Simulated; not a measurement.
# ThP (zincblende): equation of state and elastic constants

One table from this session's results is given with a row withheld; the runs are named, their logs left out.

Program: an electronic-structure code. Level of theory: DFT PBEsol, scalar-relativistic, plane waves, PAW. These are calculated values, not measurements.

### The starting structure

The structure is cubic, space group F-43m (No. 216). The conventional cell has a = 6.374 Å, b = 6.374 Å, c = 6.374 Å, α = 90.00°, β = 90.00°, γ = 90.00°. Th (site symmetry -43m) has 4 P at 2.76 Å as nearest neighbours. P (site symmetry -43m) has 4 Th at 2.76 Å as nearest neighbours.

Structure file:

```cif
data_structure
_symmetry_space_group_name_H-M 'P 1'
_symmetry_Int_Tables_number 1
_cell_length_a 4.5073
_cell_length_b 4.5073
_cell_length_c 4.5073
_cell_angle_alpha 60.000
_cell_angle_beta 60.000
_cell_angle_gamma 60.000
_cell_volume 64.75
loop_
_atom_site_label
_atom_site_type_symbol
_atom_site_fract_x
_atom_site_fract_y
_atom_site_fract_z
_atom_site_occupancy
Th1 Th 0.00000 0.00000 0.00000 1
P1 P 0.25000 0.25000 0.25000 1
```

An earlier run at PBEsol left this cell at 32.374 Å³/atom and -0.03 GPa (8×8×8 mesh).

Volume factors to run: 0.980, 1.020, 0.960, 1.040.

Set-up of the first run:

The input, input.yaml:

```yaml
crystal:
  lattice:
    - [0.0, 3.1657476364, 3.1657476364]
    - [3.1657476364, 0.0, 3.1657476364]
    - [3.1657476364, 3.1657476364, 0.0]
  atoms:
    - { symbol: Th, position: [0.0, 0.0, 0.0] }
    - { symbol: P, position: [0.25, 0.25, 0.25] }
basis:
  ecutwfc: 420
  ecutrho_ratio: 4
kpoints:
  mp_grid: { grid: [8, 8, 8] }
hamiltonian:
  xc: pbesol
scf:
  occupations: { method: gaussian, width: 0.05 }
output:
  forces: true
  stress: true
  eigenvalues: true
```

Steps of the session up to this table: Scaling the volume by 0.980; Scaling the volume by 1.020; Volume × 0.960; At 1.040 of the relaxed volume.

One table of the session follows, with a row left open; its other results are not shown here.

It belongs to the step «The fit». 

| volume (Å³/atom) | energy (meV/atom) | pressure (GPa) |
| --- | --- | --- |
| 31.080 | 12.35 | 3.17 |
| 31.727 | 2.94 | 1.49 |
| 32.374 | 0.00 | -0.03 |
| 33.022 | ? | ? |
| 33.669 | 11.22 | -2.67 |

**Question.** Estimate the row for volume (Å³/atom) = 33.022.

Worked estimate for «energy (meV/atom)». A straight line through the neighbours (32.374, 0.00) and (33.669, 11.22) gives 0.00 + (11.22 − 0.00) × (33.022 − 32.374) / (33.669 − 32.374) = 5.61; a parabola fitted to 3 rows on both sides gives 2.76.

**Answer.** energy (meV/atom): 2.94; pressure (GPa): -1.42. In «energy (meV/atom)» the line misses by +2.67 and the parabola by -0.18.

Wall times with 2 atoms in the input, where recorded: PBEsol single point (5 runs), 1.6 to 5.8 s each; PBEsol elastic-constant run, 39 s. They ran on 4 threads (processor not recorded). This isn't a like-for-like benchmark. The program was a development build.
